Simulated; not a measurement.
A crystal relaxed with r2SCAN in a PAW code has space group I-42d (No. 122) and a = 5.783 Å, c = 11.158 Å.

```
atom  site       x       y       z
   B    4a  0.0000  0.0000  0.0000
  Xx    8d  0.1994  0.2500  0.1250
  Al    4b  0.5000  0.5000  0.0000
```

r2SCAN gives an indirect gap of 0.85 eV, from Γ to Γ–M (0.29 of the way from Γ); the least direct gap is 0.95 eV at Γ–M (0.10 of the way from Γ). The HSE06 gap is indirect, 1.14 eV (Γ to Γ–M (0.29 of the way from Γ)), below the direct gap of 1.24 eV at Γ–M (0.10 of the way from Γ). The PBE gap is indirect, 0.65 eV (Γ to Γ–M (0.30 of the way from Γ)), below the direct gap of 0.74 eV at Γ–M (0.10 of the way from Γ). Meshes: r2SCAN 6×6×6, HSE06 4×4×4, PBE 6×6×6.

Problem. Which element is Xx?
A. Ta
B. N
C. Bi
D. Sb

Solution. D. Xx is Sb: an ordered 8-atom cell of AlBSb₂ on the zincblende lattice (I-42d). B is surrounded by 4 Sb at 2.32 Å; Sb is surrounded by 2 B at 2.32 Å and 2 Al at 2.66 Å; Al is surrounded by 4 Sb at 2.66 Å.

Simulation only: spin-unpolarised, and no claim that this is the phase found in nature.

No spin-orbit coupling is included; it can move band edges with weight on the heavy atoms by tenths of an eV.

Where an edge lies off the special points, it is a point of the mesh or the k point where a search put PBE's edge or least direct gap, reused for the other functionals, whose own edges may lie a little apart; PBE's own value is read along its path and can be a few hundredths of an eV high.

Cost: 6 timed runs behind this (inputs of 8 atoms) took 16 s to 3.9 min of wall time each (median 50 s), on 4 threads of Arm Neoverse V1. Of these: PBE band structure, 16 s; r2SCAN single point, 18 s; PBE relaxation, 35 s; r2SCAN relaxation, 65 s; HSE06 single point, 3.8 min. Each time covers all that its run computed. The hosts were shared with other jobs. The program was a development build.
